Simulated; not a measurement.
NiF2 (R-3m) at 2 levels of theory

One geometry, relaxed with PBE; plane waves with PAW potentials, scalar-relativistic. Collinear spin, ending at 4.0 μB a primitive cell. +U rows take U_eff Ni 6.20 eV on the d shells. Gaps are the least over mesh and band path; pressure is positive in compression.

```
CELL_PARAMETERS angstrom
3.08203 1.77941 5.06118
-3.08203 1.77941 5.06118
0.00000 -3.55882 5.06118
ATOMIC_POSITIONS crystal
Ni 0.50000 0.00000 0.00000
Ni 0.00000 0.50000 0.00000
Ni 0.00000 0.00000 0.50000
Ni 0.00000 0.00000 0.00000
F 0.76783 0.76783 0.19683
F 0.19683 0.76783 0.76783
F 0.23217 0.23217 0.80317
F 0.23217 0.80317 0.23217
F 0.80317 0.23217 0.23217
F 0.76783 0.19683 0.76783
F 0.23246 0.23246 0.23246
F 0.76754 0.76754 0.76754
```

| level | cutoff (eV) | k mesh | gap (eV) | pressure (GPa) | largest moment (μB) |
| --- | --- | --- | --- | --- | --- |
| PBE | 420 | 6×6×6 | 1.69 | 0.0 | 1.65 |

Question: What comes out on the same cell with PBE+U?

Answer:
```json
{"level": "PBE+U", "cutoff (eV)": "420", "k mesh": "6×6×6", "gap (eV)": "5.24", "pressure (GPa)": "2.1", "largest moment (μB)": "1.75"}
```

The state reached may not be the lowest one.

The structure comes from a generated guess; another structure or a mixture of phases may lie lower.

Cost: 3 of the runs behind this (inputs of 12 atoms) took 59 s to 2.2 min of wall time each, on 4 threads of Arm Neoverse V1. Of these: PBE cell relaxation, 59 s; PBE+U single point, 2.2 min. Each time covers all that its run computed. The hosts were shared with other jobs. The program was a development build.
